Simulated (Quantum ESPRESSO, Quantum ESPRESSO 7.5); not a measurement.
**graphene, 1 layer: parallel layout and speed**

Which layout of ranks, pools and threads suits graphene, 1 layer? The physics should not care; the clock does.

Program: Quantum ESPRESSO 7.5. Level of theory: plane-wave DFT, PBE, SG15 norm-conserving pseudopotentials. Results are calculated unless marked as measured.

### Step 1. Starting point

The cell holds 2 atoms: 2 C. Its edges and angles: a = 2.467 Å, b = 2.467 Å, c = 17.000 Å, α = 90.0°, β = 90.0°, γ = 120.0°. It derives from C. Vacuum lies along c.

### Step 2. Self-consistent run: 4 ranks, 4 pools, 1 thread a rank

The first run is the reference of the series.

Contents of c0.in:

```
&control
  prefix = 'c0'
  outdir = './out'
  pseudo_dir = './pseudo'
  calculation = 'scf'
  tprnfor = .true.
/
&system
  ibrav = 0
  nat = 2
  ntyp = 1
  ecutwfc = 60
  ecutrho = 240
  occupations = 'smearing'
  smearing = 'fd'
  degauss = 0.004
  assume_isolated = 'esm'
  esm_bc = 'bc1'
/
&electrons
  conv_thr = 1e-07
  mixing_beta = 0.4
  electron_maxstep = 120
  mixing_mode = 'local-TF'
/
ATOMIC_SPECIES
  C   12.0110  C_ONCV_PBE-1.2.upf
CELL_PARAMETERS angstrom
  2.46700000000000 0.00000000000000 0.00000000000000
  -1.23350000000000 2.13648467113621 0.00000000000000
  0.00000000000000 0.00000000000000 17.00000000000000
ATOMIC_POSITIONS crystal
  C   0.666666666667 0.333333333333 0.000000000000
  C   0.333333333333 0.666666666667 0.000000000000
K_POINTS automatic
  12 12 1 0 0 0
```

Started as:

```
$ OMP_NUM_THREADS=1 mpirun -n 4 pw.x -nk 4 -in c0.in > c0.out
```

The log of the run:

```text
Program PWSCF v.7.5 starts
[citation notice left out]

     Parallel version (MPI & OpenMP), running on       4 processor cores
     Number of MPI processes:                 4
     Threads/MPI process:                     1

     MPI processes distributed on     1 nodes
[...]
Current dimensions of program PWSCF are:
     Max number of different atomic species (ntypx) = 10
     Max number of k-points (npk) =  40000
     Max angular momentum in pseudopotentials (lmaxx) =  4
     Message from routine setup:
     using ibrav=0 with symmetry is DISCOURAGED, use correct ibrav instead

     K-points division:     npool     =       4
     Subspace diagonalization in iterative solution of the eigenvalue problem:
     a serial algorithm will be used

     G-vector sticks info
     --------------------
     sticks:   dense  smooth     PW     G-vecs:    dense   smooth      PW
     Sum         361     361    109                38067    38067    6557

     Using Slab Decomposition

     bravais-lattice index     =            0
     lattice parameter (alat)  =       4.6620  a.u.
     unit-cell volume          =     604.6645 (a.u.)^3
     number of atoms/cell      =            2
     number of atomic types    =            1
     number of electrons       =         8.00
     number of Kohn-Sham states=            8
     kinetic-energy cutoff     =      60.0000  Ry
     charge density cutoff     =     240.0000  Ry
     scf convergence threshold =      1.0E-07
     mixing beta               =       0.4000
     number of iterations used =            8  local-TF  mixing
     Exchange-correlation= PBE
                           (   1   4   3   4   0   0   0)

     Effective Screening Medium Method
     =================================
     Boundary Conditions: Vacuum-Slab-Vacuum
     total charge in unit cell        =   0.0000
     grid points for fit at edges     =        4

     celldm(1)=   4.661954  celldm(2)=   0.000000  celldm(3)=   0.000000
     celldm(4)=   0.000000  celldm(5)=   0.000000  celldm(6)=   0.000000

     crystal axes: (cart. coord. in units of alat)
               a(1) = (   1.000000   0.000000   0.000000 )
               a(2) = (  -0.500000   0.866025   0.000000 )
               a(3) = (   0.000000   0.000000   6.890961 )

     reciprocal axes: (cart. coord. in units 2 pi/alat)
               b(1) = (  1.000000  0.577350 -0.000000 )
               b(2) = (  0.000000  1.154701  0.000000 )
               b(3) = (  0.000000 -0.000000  0.145118 )

     PseudoPot. # 1 for C  read from file:
     ./pseudo/C_ONCV_PBE-1.2.upf
     Pseudo is Norm-conserving, Zval =  4.0
     Generated using ONCVPSP code by D. R. Hamann
     Using radial grid of  602 points,  4 beta functions with:
                l(1) =   0
                l(2) =   0
                l(3) =   1
                l(4) =   1

     atomic species   valence    mass     pseudopotential
     C                 4.00    12.01100     C ( 1.00)

     24 Sym. Ops., with inversion, found

   Cartesian axes

     site n.     atom                  positions (alat units)
         1        C      tau(   1) = (   0.5000000   0.2886751   0.0000000  )
         2        C      tau(   2) = (  -0.0000000   0.5773503   0.0000000  )

     number of k points=    19  Fermi-Dirac smearing, width (Ry)=  0.0040
                       cart. coord. in units 2pi/alat
        k(    1) = (   0.0000000   0.0000000   0.0000000), wk =   0.0138889
        k(    2) = (   0.0000000   0.0962250   0.0000000), wk =   0.0833333
        k(    3) = (   0.0000000   0.1924501   0.0000000), wk =   0.0833333
        k(    4) = (   0.0000000   0.2886751   0.0000000), wk =   0.0833333
        k(    5) = (   0.0000000   0.3849002   0.0000000), wk =   0.0833333
        k(    6) = (   0.0000000   0.4811252   0.0000000), wk =   0.0833333
        k(    7) = (   0.0000000  -0.5773503   0.0000000), wk =   0.0416667
        k(    8) = (   0.0833333   0.1443376   0.0000000), wk =   0.0833333
        k(    9) = (   0.0833333   0.2405626   0.0000000), wk =   0.1666667
        k(   10) = (   0.0833333   0.3367877   0.0000000), wk =   0.1666667
[...]
k(   19) = (   0.3333333   0.5773503   0.0000000), wk =   0.0277778

     Dense  grid:    38067 G-vectors     FFT dimensions: (  24,  24, 160)

     Estimated max dynamical RAM per process >      43.53 MB

     Estimated total dynamical RAM >     146.25 MB

     Initial potential from superposition of free atoms

     starting charge       7.9861, renormalised to       8.0000

     negative rho (up, down):  6.705E-05 0.000E+00
     Starting wfcs are random

     total cpu time spent up to now is        0.2 secs

     per-process dynamical memory:    25.0 Mb

     Self-consistent Calculation

     iteration #  1     ecut=    60.00 Ry     beta= 0.40
     Davidson diagonalization with overlap
     c_bands:  4 eigenvalues not converged
     c_bands:  4 eigenvalues not converged
     ethr =  1.00E-02,  avg # of iterations = 26.9

     negative rho (up, down):  1.561E-05 0.000E+00

     total cpu time spent up to now is        2.7 secs

     total energy              =     -22.52526870 Ry
     estimated scf accuracy    <       0.11926714 Ry

     iteration #  2     ecut=    60.00 Ry     beta= 0.40
[...]
total energy              =     -22.83961275 Ry
     estimated scf accuracy    <       0.11777063 Ry

     iteration #  3     ecut=    60.00 Ry     beta= 0.40
[...]
negative rho (up, down):  2.787E-02 0.000E+00

[...]
total energy              =     -22.78446283 Ry
     estimated scf accuracy    <       0.09574959 Ry

     iteration #  4     ecut=    60.00 Ry     beta= 0.40
[...]
negative rho (up, down):  1.865E-02 0.000E+00

[...]
total energy              =     -22.79727290 Ry
     estimated scf accuracy    <       0.00810581 Ry

     iteration #  5     ecut=    60.00 Ry     beta= 0.40
[...]
negative rho (up, down):  2.154E-02 0.000E+00

[...]
total energy              =     -22.80053374 Ry
     estimated scf accuracy    <       0.00453503 Ry

     iteration #  6     ecut=    60.00 Ry     beta= 0.40
[...]
negative rho (up, down):  7.253E-03 0.000E+00

[...]
total energy              =     -22.80278138 Ry
     estimated scf accuracy    <       0.00160022 Ry

     iteration #  7     ecut=    60.00 Ry     beta= 0.40
[...]
negative rho (up, down):  3.117E-03 0.000E+00

[...]
total energy              =     -22.80316453 Ry
     estimated scf accuracy    <       0.00020677 Ry

     iteration #  8     ecut=    60.00 Ry     beta= 0.40
[...]
c_bands:  1 eigenvalues not converged
     c_bands:  1 eigenvalues not converged
     c_bands:  1 eigenvalues not converged
     c_bands:  1 eigenvalues not converged
     c_bands:  1 eigenvalues not converged
[...]
negative rho (up, down):  1.542E-03 0.000E+00

[...]
total energy              =     -22.80361846 Ry
     estimated scf accuracy    <       0.00002741 Ry

     iteration #  9     ecut=    60.00 Ry     beta= 0.40
[...]
c_bands:  1 eigenvalues not converged
     c_bands:  1 eigenvalues not converged
[...]
negative rho (up, down):  4.610E-04 0.000E+00

[...]
total energy              =     -22.80370981 Ry
     estimated scf accuracy    <       0.00003100 Ry

     iteration # 10     ecut=    60.00 Ry     beta= 0.40
[...]
c_bands:  1 eigenvalues not converged
[...]
negative rho (up, down):  1.262E-04 0.000E+00

[...]
total energy              =     -22.80373490 Ry
     estimated scf accuracy    <       0.00000115 Ry

     iteration # 11     ecut=    60.00 Ry     beta= 0.40
[...]
c_bands:  1 eigenvalues not converged
     c_bands:  1 eigenvalues not converged
[...]
negative rho (up, down):  1.477E-04 0.000E+00

[...]
total energy              =     -22.80374249 Ry
     estimated scf accuracy    <       0.00000028 Ry

     iteration # 12     ecut=    60.00 Ry     beta= 0.40
[...]
c_bands:  1 eigenvalues not converged
     c_bands:  1 eigenvalues not converged
[...]
negative rho (up, down):  5.324E-05 0.000E+00

[...]
total energy              =     -22.80374399 Ry
     estimated scf accuracy    <       0.00000037 Ry

     iteration # 13     ecut=    60.00 Ry     beta= 0.40
[...]
c_bands:  1 eigenvalues not converged
[...]
negative rho (up, down):  3.309E-06 0.000E+00

[...]
total energy              =     -22.80373974 Ry
     estimated scf accuracy    <       0.00000022 Ry

     iteration # 14     ecut=    60.00 Ry     beta= 0.40
[...]
End of self-consistent calculation

          k = 0.0000 0.0000 0.0000 (  4735 PWs)   bands (ev):

   -23.7517 -11.8619  -7.3334  -7.3334  -0.9814  -0.1493   0.2309   1.6217

          k = 0.0000 0.0962 0.0000 (  4734 PWs)   bands (ev):

   -23.5882 -11.6659  -7.9817  -7.6713  -0.7589   0.0755   0.4566   1.8455

          k = 0.0000 0.1925 0.0000 (  4752 PWs)   bands (ev):

   -23.0995 -11.0845  -9.6127  -8.4618  -0.0912   0.7492   1.1393   2.5178

          k = 0.0000 0.2887 0.0000 (  4738 PWs)   bands (ev):

   -22.2913 -11.7027 -10.1358  -9.3396   1.0193   1.8549   2.2753   2.9792

          k = 0.0000 0.3849 0.0000 (  4748 PWs)   bands (ev):

   -21.1757 -13.8980 -10.0720  -8.8709   0.6485   2.5600   3.4599   3.4646

          k = 0.0000 0.4811 0.0000 (  4748 PWs)   bands (ev):

   -19.7839 -15.9911 -10.5444  -7.4526  -1.4780   3.2055   4.5680   5.4577

[...]
the Fermi energy is    -4.2540 ev

!    total energy              =     -22.80374002 Ry
     estimated scf accuracy    <          2.4E-09 Ry
     smearing contrib. (-TS)   =      -0.00015403 Ry
     internal energy E=F+TS    =     -22.80358599 Ry

     The total energy is F=E-TS. E is the sum of the following terms:
     one-electron contribution =      46.18161025 Ry
     hartree contribution      =     -22.46913089 Ry
     xc contribution           =      -7.00890984 Ry
     ewald contribution        =     -39.50715551 Ry

     convergence has been achieved in  14 iterations

     Forces acting on atoms (cartesian axes, Ry/au):

     atom    1 type  1   force =    -0.00000000   -0.00000000    0.00000000
     atom    2 type  1   force =     0.00000000    0.00000000   -0.00000000

     Total force =     0.000000     Total SCF correction =     0.000000

[...]
=------------------------------------------------------------------------------=
   JOB DONE.
=------------------------------------------------------------------------------=
```

Elapsed: 15 s, on 4 MPI ranks of Arm Neoverse V1, shared host; peak memory 0.26 GiB.

Read from the output:

| Property | Result |
| --- | --- |
| free energy | -310.2607 eV |
| energy at zero smearing | -310.2596 eV |
| Fermi energy | -4.254 eV |
| valence top, on the run's zero | -4.254 eV |
| conduction bottom, on the run's zero | -4.254 eV |
| gap by band count | 1.49e-9 eV |
| vacuum line at the lower end of the cell, over the Fermi level | 4.254 eV |
| vacuum line at the upper end of the cell, over the Fermi level | 4.254 eV |

Electrostatic potential energy of an electron; zero at the Fermi level. The potential energy, planar mean by z:

z (Å), potential energy, planar mean (eV) and a bar from the least value:
```
     -8.5        4.3 ##############################
     -8.0        4.3 ##############################
     -7.5        4.3 ##############################
     -7.0        4.3 ##############################
     -6.5        4.3 ##############################
     -6.0        4.3 ##############################
     -5.5        4.3 ##############################
     -5.0        4.3 ##############################
     -4.5        4.3 ##############################
     -4.0        4.3 ##############################
     -3.5        4.3 ##############################
     -3.0        4.3 ##############################
     -2.5        4.2 ##############################
     -2.0        4.2 ##############################
     -1.5        3.8 ##############################
     -1.0        1.8 ############################
     -0.5       -8.7 ####################
      0.0      -33.6 
      0.5       -8.7 ####################
      1.0        1.8 ############################
      1.5        3.8 ##############################
      2.0        4.2 ##############################
      2.5        4.2 ##############################
      3.0        4.3 ##############################
      3.5        4.3 ##############################
      4.0        4.3 ##############################
      4.5        4.3 ##############################
      5.0        4.3 ##############################
      5.5        4.3 ##############################
      6.0        4.3 ##############################
      6.5        4.3 ##############################
      7.0        4.3 ##############################
      7.5        4.3 ##############################
      8.0        4.3 ##############################
```

The program's own clock; routines nest. Time by routine:

```tsv
routine	wall time (s)	calls
PWSCF	14.57	1
electrons	14.29	1
c_bands	9.78	14
cegterg	7.68	73
h_psi	6.72	926
vloc_psi	6.3	926
fftw	6.18	8426
mix_rho	3.37	14
ffts	2.09	1509
sum_band	0.56	14
v_of_rho	0.51	15
fft	0.23	151
init_run	0.22	1
add_vuspsi	0.2	926
```

By band count these two levels touch or overlap: there is no gap, and they are no band edges.

The vacuum levels are read from the outermost 0.7 Å of the cell on either side.

The run needed 14 iterations to bring the estimated error under 1e-07 Ry.

Inside the slab this potential holds the local part of the pseudopotentials, which can be repulsive at the nuclei; only its value in the vacuum has a meaning of its own.

### Step 3. SCF with pw.x: 4 ranks, 2 pools, 1 thread a rank

c1.in is the input of step 2 with these lines changed:

```diff
@@ -1,3 +1,3 @@
 &control
-  prefix = 'c0'
+  prefix = 'c1'
   outdir = './out'
```

Started as:

```
$ OMP_NUM_THREADS=1 mpirun -n 4 pw.x -nk 2 -in c1.in > c1.out
```

The log of the run:

```text
[banner, memory and clock lines left out]
Program PWSCF v.7.5 starts
[...]
Message from routine setup:
[...]
number of electrons       =         8.00
     number of Kohn-Sham states=            8
     kinetic-energy cutoff     =      60.0000  Ry
     charge density cutoff     =     240.0000  Ry
[...]
number of k points=    19  Fermi-Dirac smearing, width (Ry)=  0.0040
[...]
Dense  grid:    38067 G-vectors     FFT dimensions: (  24,  24, 160)
[...]
negative rho (up, down):  6.705E-05 0.000E+00
     Starting wfcs are random
[...]
negative rho (up, down):  4.087E-06 0.000E+00
[...]
estimated scf accuracy    <       0.11321486 Ry
[...]
estimated scf accuracy    <       0.11596344 Ry
[...]
negative rho (up, down):  1.371E-02 0.000E+00
[...]
estimated scf accuracy    <       0.09786165 Ry
[...]
negative rho (up, down):  1.728E-02 0.000E+00
[...]
estimated scf accuracy    <       0.00853947 Ry
[...]
negative rho (up, down):  1.759E-02 0.000E+00
[...]
estimated scf accuracy    <       0.00264733 Ry
[...]
negative rho (up, down):  6.165E-03 0.000E+00
[...]
estimated scf accuracy    <       0.00130733 Ry
[...]
negative rho (up, down):  5.823E-03 0.000E+00
[...]
estimated scf accuracy    <       0.00011158 Ry
[...]
negative rho (up, down):  2.911E-03 0.000E+00
[...]
estimated scf accuracy    <       0.00021186 Ry
[...]
negative rho (up, down):  1.389E-03 0.000E+00
[...]
estimated scf accuracy    <       0.00025822 Ry
[...]
negative rho (up, down):  3.582E-04 0.000E+00
[...]
estimated scf accuracy    <       0.00008116 Ry
[...]
negative rho (up, down):  8.459E-05 0.000E+00
[...]
estimated scf accuracy    <       0.00000404 Ry
[...]
negative rho (up, down):  8.157E-05 0.000E+00
[...]
estimated scf accuracy    <       0.00000612 Ry
[...]
negative rho (up, down):  3.960E-05 0.000E+00
[...]
estimated scf accuracy    <       0.00000441 Ry
[...]
the Fermi energy is    -4.2506 ev
!    total energy              =     -22.80373980 Ry
     estimated scf accuracy    <       0.00000003 Ry
     smearing contrib. (-TS)   =      -0.00015403 Ry
     internal energy E=F+TS    =     -22.80358577 Ry
[...]
one-electron contribution =      46.18022524 Ry
     hartree contribution      =     -22.46755126 Ry
     xc contribution           =      -7.00910423 Ry
     ewald contribution        =     -39.50715551 Ry
     convergence has been achieved in  14 iterations
[...]
Total force =     0.000000     Total SCF correction =     0.000000
[...]
```

The job ended after 13 s (4 MPI ranks; peak memory 0.22 GiB).

Numbers from this step:

```
Fermi energy                                                   : -4.251 eV
valence top, on the run's zero                                 : -4.251 eV
conduction bottom, on the run's zero                           : -4.251 eV
gap by band count                                              : 3.37e-7 eV
vacuum line at the lower end of the cell, over the Fermi level : 4.251 eV
vacuum line at the upper end of the cell, over the Fermi level : 4.251 eV
```

The program's own clock; routines nest. Time by routine:

```tsv
routine	wall time (s)	calls
PWSCF	12.83	1
electrons	12.52	1
c_bands	10.09	14
cegterg	8.72	145
h_psi	7.61	1901
vloc_psi	7.14	1901
fftw	7.03	16806
mix_rho	1.56	14
ffts	0.88	1521
sum_band	0.58	14
init_run	0.26	1
v_of_rho	0.24	15
h_psi:calbec	0.23	1901
calbec	0.23	1941
```

By band count these two levels touch or overlap: there is no gap, and they are no band edges.

Counted from each run's own zero (the Fermi level), the vacuum level differs from the first run's by -3 meV.

[end of part 1 of 3]

[Logs are printed without paths, hosts, clocks, repeated set-up lines and the standing remarks that a program may print on its own settings, such as how far it seeks lower states.]

[Hosts, paths, dates, database ids (printed as entryN), source tags and the programs' standing remarks are cut or masked in the printed files.]

[Maps of the electrostatic potential energy from the unnamed code leave out the sawtooth potential of an applied field or a dipole correction, so their vacuum need not be flat; planar profiles and work functions include it.]
